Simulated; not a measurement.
## Na started on a Zn site next to an O vacancy in wurtzite ZnO, 95 atoms, charge 0

All numbers come from an electronic-structure code (PAW, plane waves, no spin–orbit coupling) at the single k point (¼, ¼, ¼) without its symmetry partners. The atoms were relaxed with PBEsol in a fixed cell; other functionals are single points on those atoms unless said otherwise. The valence top and gap of the host come from its small cell on a dense mesh, with the band extrema sought between the mesh points, lined up by the mean potential, PBEsol gap 0.70 eV, HSE06 gap 2.53 eV.

Cell: a = 9.690 Å, b = 11.189 Å, c = 10.429 Å, α = 90.00°, β = 90.00°, γ = 90.00°.

Nearest atoms after relaxation, from the placed atom (for vacancies from the middle of the vacant sites): O at 2.17 Å, O at 2.18 Å, O at 2.20 Å, O at 3.16 Å, Zn at 3.22 Å, Zn at 3.22 Å, Zn at 3.23 Å, Zn at 3.24 Å.

Chemical potentials μ are those of reference phases of the elements at zero temperature by the same functional (the usual solids, diamond for C, grey Sn, and the molecules H2, N2, O2, F2, Cl2, Br2 and S8).

```csv
functional,E(defect) − E(host) − Σ nμ + q·E_VBM (eV),monopole (eV),alignment (eV),formation energy at E_F = VBM (eV),moment (μB),"wall time, shared host"
PBEsol,4.25,0.00,0.00,4.25,1.0,8.7 s on NVIDIA GB200 (relaxation)
```

(1) Estimate the formation energy and moment that HSE06 gives on these atoms.

HSE06 one-electron levels near the gap (the ten most localised at most), from the host's valence top:

```tsv
level (eV)	spin	filling	atoms sharing it	element of the atom with most weight
-0.30	down	1.00	55.1	spread
-0.26	up	1.00	44.2	spread
-0.25	down	1.00	43.2	spread
-0.13	up	1.00	59.6	spread
-0.12	down	1.00	59.7	spread
-0.06	up	1.00	64.5	spread
-0.05	down	1.00	63.8	spread
1.74	up	1.00	10.9	Zn
```

The charge may sit partly in a band of the host, at the cell's one k point and not at the band edge; then the formation energy is too high and the charge correction doesn't apply as it stands.

All elements are taken at their own reference at once; growth conditions shift these energies, within the limits that competing phases set.

One k point and a cell of this size can leave errors of several tenths of an eV in such numbers.

## Answers

(1) 4.65 eV at E_F = VBM, moment 1.0 μB.
